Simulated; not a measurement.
Input deck for the program, then the block of the output on the nuclei.

The cell is a COD entry whose atoms were relaxed with PBE, the cell held.

```yaml
crystal:
  lattice:
    - [3.2515, -4.249, 0.0]
    - [3.2515, 4.249, 0.0]
    - [-1.0349, 0.0, 4.56619]
  atoms:
    - { symbol: Sc, position: [0.6909289606, 0.3090710394, 0.0] }
    - { symbol: Sc, position: [0.3090710394, 0.6909289606, 0.0] }
    - { symbol: Si, position: [0.2253776751, 0.2253776751, 0.4077915038] }
    - { symbol: Si, position: [0.7746223249, 0.7746223249, 0.5922084962] }
    - { symbol: O, position: [0.0774756222, 0.395713983, 0.2137019168] }
    - { symbol: O, position: [0.604286017, 0.9225243778, 0.7862980832] }
    - { symbol: O, position: [0.9225243778, 0.604286017, 0.7862980832] }
    - { symbol: O, position: [0.395713983, 0.0774756222, 0.2137019168] }
    - { symbol: O, position: [0.0, 0.0, 0.5] }
    - { symbol: O, position: [0.3959626792, 0.3959626792, 0.7221054195] }
    - { symbol: O, position: [0.6040373208, 0.6040373208, 0.2778945805] }
kpoints:
  mp_grid: { grid: [4, 4, 5] }
scf:
  occupations: { method: fermi_dirac, width: 0.02 }
hamiltonian:
  xc: r2scan
  pseudopotentials: { kind: paw }
output:
  forces: true
  stress: true
  populations: true
  efg:
    quadrupole_moments_barn: { Sc: -0.22, O: -0.02558 }
    contact_densities: true
```

```sh
dft run input.yaml --threads 1 --pin off --max-ram 2560MiB --backend cpu --events-out ev --progress --plain --runs-dir out
```

Of the output, the block on the nuclei alone is shown; the set-up, the SCF iterations, energies, forces and stress are cut. One atom of each set with nearly equal values is shown.

```
--- PAW observables at the nuclei: V_zz in 10²¹ V/m², potentials from the cell's mean, atoms counted from 1 ---
  atom   1  Sc V_zz =    +3.900953   η = 0.5376   by run symmetry: allowed   C_q = -20.7514 MHz
            electrostatic potential = -2366.915308 V   contact ρ = 48503.019677 e/Å³
  atom   3  Si V_zz =    +2.010749   η = 0.2588   by run symmetry: allowed
            electrostatic potential = -1357.823124 V   contact ρ = 12780.657806 e/Å³
  atom   5  O  V_zz =    +4.732296   η = 0.3439   by run symmetry: allowed   C_q = -2.9270 MHz
            electrostatic potential = -622.958203 V   contact ρ = 2150.370728 e/Å³
  atom   9  O  V_zz =    +9.282518   η = 0.1105   by run symmetry: allowed   C_q = -5.7414 MHz
            electrostatic potential = -622.757326 V   contact ρ = 2148.101292 e/Å³
  atom  10  O  V_zz =    +5.604906   η = 0.8575   by run symmetry: allowed   C_q = -3.4668 MHz
            electrostatic potential = -622.994323 V   contact ρ = 2150.117335 e/Å³
```

The run took 12 s of wall time (11 s of CPU time) and 0.79 GiB at its peak, on 1 thread of AMD EPYC 9R45 96-Core Processor (Zen 5) (x86_64; 32 cores open to the job, memory cap 2.5 GiB, no GPU), a shared host with a load of 0.5 a core.

The largest force is 0.4 eV/Å, so the atoms aren't at the calculated equilibrium and relaxing them would move these values.
